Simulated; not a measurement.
**AlIn2N3: the band gap up the ladder of functionals**

An exercise on one series of results from a longer session: the logs are not shown, and one member is left open.

Program: an electronic-structure code. PAW datasets, plane waves. No spin polarisation and no zero-point or thermal motion; the cell was built from a prototype and may be hypothetical.

## The system as given

The cell was relaxed beforehand with r2SCAN.

Space group Imm2 (No. 44), orthorhombic; a = 3.359 Å, b = 10.166 Å, c = 4.797 Å in the conventional setting, 13.65 Å³ an atom. Around Al lie 4 N at 1.88–1.95 Å; around N lie 2 Al at 1.95 Å and 2 In at 2.18 Å; around In lie 4 N at 2.14–2.18 Å; around N lie 1 Al at 1.88 Å and 3 In at 2.14–2.16 Å.

As a file:

```cif
data_structure
_symmetry_space_group_name_H-M 'P 1'
_symmetry_Int_Tables_number 1
_cell_length_a 5.8662
_cell_length_b 5.8662
_cell_length_c 5.8662
_cell_angle_alpha 146.726
_cell_angle_beta 59.890
_cell_angle_gamma 131.729
_cell_volume 81.91
loop_
_atom_site_label
_atom_site_type_symbol
_atom_site_fract_x
_atom_site_fract_y
_atom_site_fract_z
_atom_site_occupancy
Al1 Al 0.00186 0.00186 0.00000 1
N1 N 0.79557 0.29557 0.50000 1
In1 In 0.66482 0.00169 0.66313 1
N2 N 0.37704 0.22459 0.15245 1
In2 In 0.33856 0.00169 0.33687 1
N3 N 0.07214 0.22459 0.84755 1
```

The first run:

File input.yaml:

```yaml
crystal:
  lattice:
    - [-1.6795427986, 5.0830906656, 2.3986586784]
    - [1.6795427986, -5.0830906656, 2.3986586784]
    - [1.6795427986, 5.0830906656, -2.3986586784]
  atoms:
    - { symbol: Al, position: [0.0018645925, 0.0018645925, 0.0] }
    - { symbol: "N", position: [0.7955656968, 0.2955656968, 0.5] }
    - { symbol: In, position: [0.6648220969, 0.0016930927, 0.6631290042] }
    - { symbol: "N", position: [0.3770387387, 0.2245917626, 0.1524469761] }
    - { symbol: In, position: [0.3385640885, 0.0016930927, 0.3368709958] }
    - { symbol: "N", position: [0.0721447864, 0.2245917626, 0.8475530239] }
kpoints:
  mp_grid: { grid: [10, 10, 10] }
  band_path:
    path:
      - [[0.0, 0.0, 0.0], [0.5, -0.5, 0.5], [0.2772939534566, -0.2772939534566, 0.7227060465434]]
      - [[-0.2772939534566, 0.2772939534566, 0.2772939534566], [0.0, 0.0, 0.0], [0.3056699977325, 0.3056699977325, -0.3056699977325]]
      - [[0.6943300022675, -0.3056699977325, 0.3056699977325], [0.5, -0.5, 0.5]]
      - [[0.0, 0.0, 0.0], [-2.121316391419e-17, 0.5, 2.121316391419e-17], [0.25, 0.25, 0.25], [0.5, -2.121316391419e-17, 2.121316391419e-17], [0.0, 0.0, 0.0], [-1.369813477863e-17, 1.369813477863e-17, 0.5], [0.25, 0.25, 0.25]]
    npoints: 10
hamiltonian:
  xc: pbe
scf:
  occupations: { method: fermi_dirac, width: 0.02 }
  n_extra_bands: 5
output:
  forces: true
  stress: true
  eigenvalues: true
```

Run with:

```sh
$ dft run input.yaml --threads 4 --pin off --max-ram 6451MiB --backend cpu --events-out ev --progress --plain --runs-dir out
```

Among the steps run: Band structure with PBE; Single point with r2SCAN; Single point with HSE06; PBE+SOC; PBE0 at the same geometry.

One table of the session follows, with a row left open; its other results are not shown here.

```
  level  gap (eV)
    PBE      0.58
 r2SCAN      0.92
  HSE06         ?
PBE+SOC      0.58
   PBE0      2.25
```

Q: Estimate the row for HSE06 from the others.

As computed: gap (eV): 1.60. In the column «gap (eV)» it lies between r2SCAN (0.92) and PBE0 (2.25).

Meshes: PBE 10×10×10, r2SCAN 10×10×10, HSE06 6×6×6, PBE+SOC 10×10×10, PBE0 6×6×6

What this shows: PBE gives the least gap, 0.58 eV, and PBE0 the largest, 2.25 eV. PBE reaches 36 % of the HSE06 value, and r2SCAN 57 %. PBE0 lies 0.65 eV above HSE06, which differs from it by screening the long-range exchange.

Limits of these values: Warnings in the runs' records: stress exchange threshold loose, stress scf threshold loose.

Time and hardware: 5 timed runs behind this (inputs of 6 atoms) took 19 s to 6.9 min of wall time each (median 83 s), on 4 threads of AMD EPYC (Zen 3). For example: PBE band structure, 19 s; r2SCAN single point, 35 s; HSE06 single point, 6.8 min; PBE0 single point, 6.9 min. The times give a sense of scale, and aren't a controlled comparison. The hosts were shared with other jobs. The program was a development build.
